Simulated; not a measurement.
Input and output of a single-point calculation on BP in the rocksalt structure (r2SCAN). The geometry is the r2SCAN minimum.

```yaml
crystal:
  lattice:
    - [0.0, 2.1554245244, 2.1554245244]
    - [2.1554245244, 0.0, 2.1554245244]
    - [2.1554245244, 2.1554245244, 0.0]
  atoms:
    - { symbol: B, position: [0.0, 0.0, 0.0] }
    - { symbol: P, position: [0.5, 0.5, 0.5] }
kpoints:
  mp_grid: { grid: [10, 10, 10] }
  band_path:
    path:
      - [0.0, 0.0, 0.0]
      - [0.5, 0.0, 0.5]
      - [0.625, 0.25, 0.625]
      - [0.375, 0.375, 0.75]
      - [0.5, 0.5, 0.5]
      - [0.5, 0.25, 0.75]
      - [0.1875, 0.1875, 0.375]
    npoints: 1
hamiltonian:
  xc: r2scan
scf:
  occupations: { method: fermi_dirac, width: 0.02 }
  n_extra_bands: 4
output:
  forces: true
  stress: true
  eigenvalues: true
  write_density: true
  write_potential: true
  elf: true
  volumetric_format: npy
```

The output follows, shortened, with numbered blanks.
```
Pseudopotential: B, paw, valence charge 3, recommended cutoff 500 eV (meta_gga)
Pseudopotential: P, paw, valence charge 5, recommended cutoff 500 eV (meta_gga)
Functional definition: r2SCAN
Crystal: 2 atoms, lattice volume = 20.028 Å³
Basis set: ecut = 500 eV, 531 PW (Γ)
Bands: 8, of which v1, the nominal top of the filled ones, is band 4 counted from 1 (3 counted from 0)
Symmetry: 48 space group operations
Space group: Fm-3m (ITA 225)
k-points: 47 of 1000
SCF 1 converged in 6 iterations: F = -914.262640 eV  dr2 = 4.52e-10
NSCF: frozen V_eff on 7 k-points
SCF converged after 6 iterations
Free energy (F): -914.262640 eV
Internal energy: -914.260139 eV  (E = F + TS)
E sigma→0 (E₀):  -914.261390 eV
Entropy (-TS):   -0.002501 eV (-1.250 meV/atom)
[1]
--- Per-component energies (eV) ---
  E_band       = 38.630750
  E_kinetic    = 119.144465
  E_local      = -21.629413
  E_nonlocal   = 44.243904
  E_hartree    = 4.882569
  E_xc         = -90.336449
  E_vxc        = -107.675673
  E_paw        = -655.501012
  E_vpaw       = -10.384513
  E_vtau       = 5.166890
  E_ewald      = -314.954919
  E_core_change = -0.109284
  E_smearing   = -0.002501
--- Stress (GPa, compression-positive) ---
[2]
--- Band table (eV; the first three rows and the last of 47) ---
[3]
```

The rows of the band table are 0: (0, 0, 0) = Γ, 1: (0, 0, 0.100), 2: (0, 0, 0.200), 46: (0.200, -1/2, -0.300).

Problem. Give the withheld lines. They hold the stress, the Fermi energy and the band table.

Solution.
```
[1]
Fermi energy:    11.879195 eV
[2]
       -0.001321       0.000000       0.000000
        0.000000      -0.001321       0.000000
        0.000000       0.000000      -0.001321
  P = ⅓ Tr σ = -0.0013 GPa (-0.013 kbar)
[3]
  k-point 0: bands = [-5.9680, 11.9690, 11.9690, 11.9690, 19.1347, 20.1836, 20.1836, 20.1836]
  k-point 1: bands = [-5.7419, 10.5949, 11.9003, 11.9003, 19.2161, 19.6163, 19.6163, 20.7050]
  k-point 2: bands = [-5.0668, 7.8526, 11.7971, 11.7971, 17.4141, 17.4141, 18.6582, 20.5882]
  k-point 46: bands = [1.4456, 3.5875, 4.1852, 4.9357, 14.4646, 18.3199, 19.8231, 24.1438]
```
The trailing digits, and the zero of the energies, depend on the potentials and thresholds.

r2SCAN gives no gap: the lowest nominally empty band dips 4.39 eV below the top of the last filled one (its bottom at X, the top at K–Γ (0.50 of the way from K)), so the cell is a metal or semimetal at this level. Edges are sought over the mesh and the listed points. The mean stress is close to zero (0.00 GPa).

Command: `dft run input.yaml --threads 2 --pin off --max-ram 2211MiB --backend cpu --events-out ev --progress --plain --runs-dir out`. It took 0.88 s on 2 threads of Intel(R) Xeon(R) Platinum 8488C (Sapphire Rapids), on a shared host, load about 0.2 per core; peak host memory 0.4 GiB.

No spin polarisation. The prototype was imposed, so other structures may be more stable.

Where bands overlap, v1 and c1 are numbered by the electron count and aren't everywhere filled or empty.
